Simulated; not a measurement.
An input (plane waves, PAW) for CaSe in the zincblende structure that has something wrong with it:

```yaml
crystal:
  lattice:
    - [0.0, 3.2795060436, 3.2795060436]
    - [3.2795060436, 0.0, 3.2795060436]
    - [3.2795060436, 3.2795060436, 0.0]
  atoms:
    - { symbol: Ca, position: [0.0, 0.0, 0.0], spin: 2.0 }
    - { symbol: Se, position: [0.25, 0.25, 0.25] }
basis:
  ecutwfc: 500
  ecutrho_ratio: 4
kpoints:
  mp_grid: { grid: [6, 6, 6] }
hamiltonian:
  xc: r2scan
scf:
  occupations: { method: gaussian, width: 0.05 }
  max_iter: 100
output:
  forces: true
  stress: true
```

Launched as:
```sh
dft run input.yaml --threads 2 --pin off --max-ram 2662MiB --backend cpu --events-out ev --progress --plain --runs-dir out
```

What is wrong with it?

A moment without spin polarisation. Against the sound input: crystal.atoms[0].spin: 2.0 (the cap on iterations is only a precaution).

What the program printed:

```
Error: inconsistent input (magnetization.spin_polarized): false but per-atom `spin:`, `per_species`, `initial_magnetization`, `magnetic_field`, or `spin_locking` is set
```

The input was refused before any iteration. Cost: 0.03 s on 2 threads of Arm Neoverse V1, on a shared host, peak memory 0.031 GiB. The run before the change (r²SCAN, 500 eV, 6×6×6 mesh) gave:

```tsv
run	P (GPa)	gap on the mesh (eV)	cell moment (μB)	largest force component (eV/Å)
sound	0.0	3.70	–	0.000
```

This is a trial structure: the heavier alkaline earths' oxides and chalcogenides take the rock-salt structure.

Of that run: Kohn–Sham gaps of semilocal functionals lie under measured ones, often by a third or more.
